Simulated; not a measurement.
# Bands of CuO

```
CELL_PARAMETERS angstrom
0.00000 2.12254 2.12254
2.12254 0.00000 2.12254
2.12254 2.12254 0.00000
ATOMIC_POSITIONS crystal
Cu 0.00000 0.00000 0.00000
O 0.50000 0.50000 0.50000
```

Atoms are numbered in the order listed.

The structure comes from a relaxation in the same program, started in the rocksalt type, and has space group Fm-3m. Whether it is a known phase or the ground state wasn't checked.

Theory: DFT, PBE, all-electron LAPW, scalar-relativistic.

Numerical set-up: a Γ-centred 16×16×16 k mesh, Fermi–Dirac smearing of 0.08 eV, basis error target 0.5 meV/atom, no spin polarisation.

Points in fractions of the reciprocal vectors of this cell: Γ (0, 0, 0), X (0.5, 0, 0.5), U (0.625, 0.25, 0.625), K (0.375, 0.375, 0.75), L (0.5, 0.5, 0.5), W (0.5, 0.25, 0.75). The path joins them by straight lines in the order Γ–X–U–K–Γ–L–W–X; legs that retrace an earlier one aren't tabulated. Energies are in eV from the Fermi level.

(1) Metal or insulator at this level of theory?

(2) Tabulate bands 11 to 16, counted from the lowest band of the run, along the path.

## Answers

(1) No gap opens: metallic or semimetallic.

(2) 
```csv
k (1/Å),point,band 11,band 12,band 13,band 14,band 15,band 16
0.00,Γ,-2.37,-2.37,-2.17,-2.17,1.34,18.12
0.21,,-2.16,-2.00,-2.00,-1.53,1.89,16.51
0.42,,-2.12,-1.67,-1.67,-1.19,3.17,15.04
0.63,,-2.06,-1.47,-1.47,-1.04,4.57,13.67
0.85,,-1.99,-1.42,-1.42,-1.01,5.63,11.61
1.06,,-1.94,-1.48,-1.48,-1.13,5.95,10.61
1.27,,-1.89,-1.58,-1.58,-1.34,5.71,10.47
1.48,X,-1.88,-1.63,-1.63,-1.46,5.55,10.51
1.55,,-1.83,-1.63,-1.62,-1.45,5.59,10.51
1.63,,-1.71,-1.64,-1.62,-1.42,5.71,10.51
1.70,,-1.65,-1.60,-1.52,-1.38,5.90,10.50
1.78,,-1.66,-1.58,-1.33,-1.30,6.16,10.48
1.85,,-1.68,-1.56,-1.29,-1.05,6.47,10.47
1.93,,-1.70,-1.53,-1.25,-0.80,6.82,10.47
2.00,U,-1.73,-1.50,-1.23,-0.54,7.19,10.16
2.13,,-1.74,-1.50,-1.22,-0.44,7.46,9.92
2.26,,-1.76,-1.52,-1.21,-0.39,7.80,9.70
2.39,,-1.81,-1.54,-1.19,-0.38,8.06,9.55
2.52,,-1.81,-1.54,-1.19,-0.38,8.06,9.55
2.65,,-1.76,-1.52,-1.21,-0.39,7.80,9.70
2.78,,-1.74,-1.50,-1.22,-0.44,7.46,9.92
2.91,K,-1.73,-1.50,-1.23,-0.54,7.19,10.16
3.13,,-1.82,-1.41,-1.20,0.15,8.40,8.81
3.36,,-1.81,-1.34,-1.22,0.58,7.35,9.86
3.58,,-1.83,-1.35,-1.31,0.60,5.95,11.49
3.81,,-1.96,-1.47,-1.46,0.20,4.56,12.58
4.03,,-2.13,-1.68,-1.65,-0.51,3.17,14.13
4.26,,-2.28,-2.00,-1.86,-1.38,1.93,16.12
4.48,Γ,-2.37,-2.37,-2.17,-2.17,1.34,18.12
4.66,,-2.38,-2.16,-1.65,-1.65,1.74,16.44
4.85,,-2.30,-2.03,-1.05,-1.05,2.64,14.49
5.03,,-2.18,-1.90,-0.49,-0.49,3.65,12.73
5.21,,-2.05,-1.74,0.01,0.01,4.56,11.28
5.40,,-1.93,-1.58,0.39,0.39,5.23,10.23
5.58,,-1.85,-1.44,0.64,0.64,5.59,9.66
5.76,L,-1.82,-1.39,0.73,0.73,5.68,9.49
5.91,,-1.82,-1.40,0.57,0.68,5.91,9.42
6.06,,-1.82,-1.43,0.18,0.53,6.53,9.22
6.21,,-1.82,-1.46,-0.28,0.30,7.37,8.90
6.36,,-1.83,-1.50,-0.73,0.00,8.32,8.52
6.51,,-1.83,-1.53,-1.11,-0.31,8.17,9.29
6.66,,-1.80,-1.59,-1.41,-0.55,7.93,10.17
6.81,W,-1.77,-1.63,-1.56,-0.64,7.85,10.60
6.91,,-1.69,-1.63,-1.56,-0.67,7.68,10.52
7.02,,-1.65,-1.63,-1.57,-0.77,7.26,10.48
7.13,,-1.63,-1.63,-1.58,-0.92,6.75,10.48
7.23,,-1.63,-1.62,-1.60,-1.12,6.26,10.48
7.34,,-1.67,-1.63,-1.62,-1.32,5.87,10.50
7.44,,-1.80,-1.63,-1.63,-1.43,5.63,10.51
7.55,X,-1.88,-1.63,-1.63,-1.46,5.55,10.51
```

Time and hardware: the run behind this (2 atoms in its input) took 14 s (wall time) on one thread of AMD EPYC 9R45 (Zen 5), with a peak memory of 0.56 GiB. Command: `dft run input.yaml --threads 1 --pin off --max-ram 2048MiB --backend cpu --events-out ev --progress --plain --runs-dir out`. The host was shared, so the time is rough. The program was a development build.
